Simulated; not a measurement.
The elements of this relaxed trial crystal are hidden behind letters.

```
lattice vectors (Å)
   3.3209    0.0000    0.0000
  -1.6605    2.8760    0.0000
   0.0000    0.0000   17.9074
fractional positions
X 0.6667 0.3333 0.9135
X 0.3333 0.6667 0.0865
X 0.0000 0.0000 0.7388
X 0.6667 0.3333 0.4216
X 0.3333 0.6667 0.5784
X 0.0000 0.0000 0.2612
Z 0.0000 0.0000 0.0000
```

Level of theory: DFT PBE, scalar-relativistic, plane waves, PAW. The final run on the 7-atom cell used 420 eV, a Γ-centred 12×12×2 mesh, 0.10 eV smearing and no spin polarisation.

| Quantity | Value |
| --- | --- |
| Space group | P-3m1 (No. 164) |
| Conventional cell | a = 3.321 Å, c = 17.907 Å |
| Volume per atom | 24.43 Å³ |
| Density | 6.84 g/cm³ |
| Energy over the elements | −0.26 eV/atom |
| Gap on the 12×12×2 mesh of the 7-atom cell | 0 eV (a metal) |

Energies are uncorrected and count from the elements' standard states at the same level.

Problem. X is a p-block element of period 5 and Z is a p-block element of period 2. Which elements are they?

Solution. X = In, Z = O, so the formula is In6O. Density times volume gives a mean mass of 6.84 × 24.43/1.6605 = 100.6 u per atom, and this set has 100.7 u. Among the elements that the hints allow, noble gases aside, only these give it. In on its first site has 3 O at 2.47 Å, 6 In at 3.32 Å and 6 In at 3.64–3.67 Å; In on its second site is surrounded by 9 In at 3.32–3.45 Å and 3 In at 3.67 Å; O has 6 In at 2.47 Å; 1 more site not described.

A later test with randomly moved atoms ended 8 meV/atom lower on a coarse mesh, in P1 at a loose tolerance, which is no clear verdict on its stability. Another cell of the same search, in Cm, lies 56 meV/atom lower, so this cell isn't the stable form at this level.

Wall times with 7 atoms in the input, where recorded: PBE single point (2 runs), 6.8 to 6.9 s each on one thread; PBE cell relaxation (3 runs), 9.7 s to 6.8 min each on 1 to 4 threads. They ran on Arm Neoverse V2 or Intel Xeon 6975P-C (Granite Rapids). Launch command of the longest: `dft run input.yaml --threads 4 --pin off --max-ram 10240MiB --backend cpu --events-out ev --progress --plain --runs-dir out`. This isn't a like-for-like benchmark. The hosts were shared, and the program was a development build.
